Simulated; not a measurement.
**Cu2O with phosphorus replacing O — gradients around a point defect**

Defect: phosphorus replacing O, cell charge -1, 48 atoms; a supercell of Cu2O (cuprite type, Pn-3m) built from an entry of the Crystallography Open Database (COD), with the ions relaxed around the defect (PBE).

Space group P-43m (No. 215); a = 8.5200 Å.

| site | Wyckoff | site symmetry | x | y | z |
| --- | --- | --- | --- | --- | --- |
| Cu1 | 4e | .3m | 0.1421 | 0.1421 | 0.1421 |
| Cu2 | 12i | ..m | 0.1233 | 0.1233 | 0.6283 |
| Cu4 | 12i | ..m | 0.1293 | 0.6191 | 0.6191 |
| Cu8 | 4e | .3m | 0.6251 | 0.6251 | 0.6251 |
| P | 1a | -43m | 0.0000 | 0.0000 | 0.0000 |
| O34 | 3d | -42.m | 0.0000 | 0.0000 | 0.5000 |
| O36 | 3c | -42.m | 0.0000 | 0.5000 | 0.5000 |
| O40 | 1b | -43m | 0.5000 | 0.5000 | 0.5000 |
| O41 | 4e | .3m | 0.2673 | 0.2673 | 0.2673 |
| O42 | 4e | .3m | 0.2502 | 0.2502 | 0.7498 |

One atom of each set is listed.

Level of theory: DFT, r2SCAN, plane waves and PAW, scalar-relativistic, 500 eV cutoff, Γ-centred 2×2×2 k-points, Fermi–Dirac smearing 0.01 eV, cell charge -1.

C_Q = eQV_zz/h, which is 24.18 MHz for Q = 1 b and V_zz = 10²¹ V/m²; η = (V_xx − V_yy)/V_zz.

Moments used: Q(63Cu) = -220.0 mb; Q(17O) = -25.58 mb. A dash for C_Q marks nuclei without such a moment.

The last gradient column comes from a run on the pure host: its own cell of 6 atoms at the same lattice, r2SCAN, 8×8×8 k-points, ions relaxed with PBE. Small differences can come from the two k-meshes.

Q: What gradients do the nuclei at and around the defect feel?

A: The run is not spin-polarised.

| site | atoms alike | distance (Å) | V_zz (10²¹ V/m²) | η | C_Q (MHz) | V_zz (η) in the pure host |
| --- | --- | --- | --- | --- | --- | --- |
| P | 1 | 0.00 | 0.00 | – | – | O 0.00 |
| Cu1 | 4 | 2.10 | -10.79 | 0.00 | 57.4 | -7.84 (0.00) |
| Cu2 | 12 | 3.50 | -8.58 | 0.23 | 45.6 | -7.84 (0.00) |
| O42 | 4 | 3.69 | -0.27 | 0.00 | 0.165 | 0.00 |
| O41 | 4 | 3.94 | -2.36 | 0.00 | 1.46 | 0.00 |
| O34 | 3 | 4.26 | -0.32 | 0.00 | 0.198 | 0.00 |
| Cu8 | 4 | 5.53 | -8.50 | 0.00 | 45.2 | -7.84 (0.00) |
| O40 | 1 | 7.38 | 0.00 | – | 0 | 0.00 |

The nearest sites are listed, then the nearest (where missing) and the farthest of each element: 8 of 10 sites, with |V_zz| up to 9.15 on the others.

Against the pure host, among the host's own atoms, the gradient tensor moves most on Cu1 at 2.10 Å, by 2.95 along its most changed direction (V_zz from -7.84 to -10.79); on O40, the farthest listed (7.38 Å), it moves by 0.00.

The impurity has 4 Cu at 2.10 Å.

The defect repeats with the cell of 48 atoms, so it feels its images. O34 and O40 lie about as near to a second image as to the first, so V_zz and η there (zeros too) aren't those beside a lone defect. The relaxation keeps the site symmetry -43m of the start, so the impurity can't leave its site; a start off the site could end lower. A uniform background compensates the cell's charge. Semilocal functionals underestimate gradients at Cu(I) with two or three neighbours, in Cu₂O by a fifth to nearly a half. With a gap of 0.8 eV on this mesh, small gradients can still move by 0.1 × 10²¹ V/m² or more as the k-mesh gets denser.

Run times: of two timed runs behind this (inputs of 6 to 48 atoms), the shorter needed 48 s of wall time and the longer 95 s, on 1 to 4 threads of Arm Neoverse N1 or Arm Neoverse V1. Launch command of the longer: `dft run input.yaml --threads 4 --pin off --max-ram 8192MiB --backend cpu --events-out ev --progress --plain --runs-dir out`. The machines were shared with other jobs. The program was a development build.
